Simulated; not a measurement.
# What DFT gives for MnS

```
Mn S
1.0
     0.00000    2.86991    2.86991
     2.86991    0.00000    2.86991
     2.86991    2.86991    0.00000
Mn S
1 1
Direct
  0.00000 0.00000 0.00000
  0.25000 0.25000 0.25000
```

Level: PBE, with U_eff = 3.77 eV on Mn d (all-electron-ortho-atomic projectors), collinear spin; 420 eV; 5×5×5 Γ-centred mesh; gaussian occupations (width 0.0968 eV); the program, fixed geometry.

Magnetic state (reached from a saved solution, and it need not be the lowest): Mn1 up.

Problem. Is the cell too large or too small?

Solution. The pressure is 0.1 GPa (compression positive), so with the atoms held at these fractions the cell is close to zero pressure.

Problem. Describe some of the short contacts.

Solution. Mn–S at 2.49 Å: least valence density 0.37 e/Å³ and ELF 0.23 there. Both are smooth PAW fields, read partly inside the augmentation spheres.

Problem. Give the spin moments.

Solution. Mn1 +4.75 μB of spin moment in Bader basins; net size 5.00 μB a cell.

Problem. What is the band gap?

Solution. The gap is 1.18 eV, direct at the points sampled. A semilocal functional usually gives too small a gap.

Problem. Which orbitals make up the band edges?

Solution. Within 0.7 eV of the edges, the states project mainly on S p (81 %) and Mn d (16 %) below the gap and on Mn d (78 %) above it.

Origin: a known structure type with other elements, at an estimated volume, so it need not be a known compound.

The run behind this (2 atoms in its input) took 22 s on one thread (processor not recorded). The program was a development build.
